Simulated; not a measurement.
Computed with an electronic-structure code, DFT PBE, scalar-relativistic, plane waves, PAW, and for the lanthanide a 4f-in-core norm-conserving potential. Settings: cutoff 690 eV, Γ-centred meshes spaced at most about 0.3 Å⁻¹, and about 0.25 Å⁻¹ or finer for metals (2π included), Gaussian smearing. No spin polarisation in the final relaxations.

All energies are static (0 K, no zero-point motion).

Compare these two cells of TmCdBr, each relaxed at this level.

A.

```cif
data_structure
_symmetry_space_group_name_H-M 'P-6m2'
_symmetry_Int_Tables_number 187
_cell_length_a 4.9607
_cell_length_b 4.9607
_cell_length_c 3.8227
_cell_angle_alpha 90.000
_cell_angle_beta 90.000
_cell_angle_gamma 120.000
_cell_volume 81.47
loop_
_atom_site_label
_atom_site_type_symbol
_atom_site_symmetry_multiplicity
_atom_site_Wyckoff_symbol
_atom_site_fract_x
_atom_site_fract_y
_atom_site_fract_z
_atom_site_occupancy
Tm1 Tm 1 f 0.66667 0.33333 0.50000 1
Cd1 Cd 1 c 0.33333 0.66667 0.00000 1
Br1 Br 1 b 0.00000 0.00000 0.50000 1
```

B.

```cif
data_structure
_symmetry_space_group_name_H-M 'P6_3/mmc'
_symmetry_Int_Tables_number 194
_cell_length_a 5.4270
_cell_length_b 5.4270
_cell_length_c 6.5190
_cell_angle_alpha 90.000
_cell_angle_beta 90.000
_cell_angle_gamma 120.000
_cell_volume 166.28
loop_
_atom_site_label
_atom_site_type_symbol
_atom_site_symmetry_multiplicity
_atom_site_Wyckoff_symbol
_atom_site_fract_x
_atom_site_fract_y
_atom_site_fract_z
_atom_site_occupancy
Tm1 Tm 2 a 0.00000 0.00000 0.50000 1
Cd1 Cd 2 c 0.66667 0.33333 0.75000 1
Br1 Br 2 d 0.66667 0.33333 0.25000 1
```

**Question.** Which is lower in energy, and by how much?

**Answer.** A is lower, by 0.37 eV/atom. A has space group P-6m2 (No. 187), 27.2 Å³/atom and no gap on its mesh; B has space group P6_3/mmc (No. 194), 27.7 Å³/atom and no gap. Counting Br atoms around Cd and Tm (those within 1.25 times the shortest such distance or 1.15 times the sum of covalent radii, 1.27 where that leaves under three; the shortest distance is added where it exceeds 1.18 times the sum of covalent radii), A has Tm 3, Cd 6 from 3.4 Å and B has Tm 6, Cd 5 from 3.1 Å. Both come from invented guesses. A third cell relaxed alike, in P4/mmm, lies 31 meV/atom below the lower of the two.

Cells relaxed within their symmetry can be saddle points.

The lanthanide is trivalent by construction, without f bands, f moments or other valences.

Timing: 3 of the runs behind this (PBE cell relaxation; inputs of 3 to 6 atoms) took 68 s to 2.7 min of wall time each, on one thread of Arm Neoverse V2. Launch command: `dft run input.yaml --threads 1 --pin off --max-ram 2560MiB --backend cpu --events-out ev --progress --plain --runs-dir out`. The hosts were shared, and the program was a development build.
